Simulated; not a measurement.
**BW2: from a trial structure to a relaxed crystal**

The calculation used DFT PBE, scalar-relativistic, plane waves, PAW. Cutoff 420 eV, Γ-centred k mesh, Gaussian smearing, no spin polarisation in the final step.

BW2 was placed on the CaCl2 structure type (Pnnm, No. 58), with B in place of Ca, W in place of Cl, at a guessed volume.

```yaml
crystal:
  lattice:
    - [4.77564, 0.00000, 0.00000]
    - [0.00000, 4.92106, 0.00000]
    - [0.00000, 0.00000, 3.21438]
  atoms:
    - { symbol: B, position: [0.50000, 0.50000, 0.50000] }
    - { symbol: B, position: [0.00000, 0.00000, 0.00000] }
    - { symbol: W, position: [0.22500, 0.82500, 0.50000] }
    - { symbol: W, position: [0.72500, 0.67500, 0.00000] }
    - { symbol: W, position: [0.77500, 0.17500, 0.50000] }
    - { symbol: W, position: [0.27500, 0.32500, 0.00000] }
```

Cell and atoms relax at zero pressure; the relaxation can't lower the symmetry of the start. After a coarse first stage the cell is made exact in the group found at 0.06 Å.

The zero of energy is the elements' standard structures at the same level; no fitted shifts are applied.

(1) Which crystal results?

(2) What are its volume, energy, density and gap?

## Answers

(1) It keeps Pnnm (No. 58). The result has the CaCl2 structure. Conventional cell: a = 4.760 Å, b = 5.394 Å, c = 3.080 Å. Around B lie 6 W at 2.16–2.18 Å; W has 3 B at 2.16–2.18 Å.

```xyz
6
Lattice="4.7598 0.0000 0.0000 0.0000 5.3941 0.0000 0.0000 0.0000 3.0797" Properties=species:S:1:pos:R:3 pbc="T T T"
B     2.3799    2.6970    1.5398
B     0.0000    0.0000    0.0000
W     1.2651    4.5714    1.5398
W     3.6450    3.5197    0.0000
W     3.4947    0.8227    1.5398
W     1.1148    1.8743    0.0000
```

(2) The volume per atom is 13.18 Å³, the density is 15.90 g/cm³ and the energy over the elements is -0.12 eV/atom. The gap on the 8×8×12 mesh is 0 eV (a metal).

The final run used a 8×8×12 mesh on its 6-atom cell and 0.10 eV smearing. For metals, differences of a few meV/atom aren't resolved. Spin–orbit coupling is left out. Symmetry constrained the relaxation, so the result can be a saddle point. The steps took roughly 3 core-minutes in all.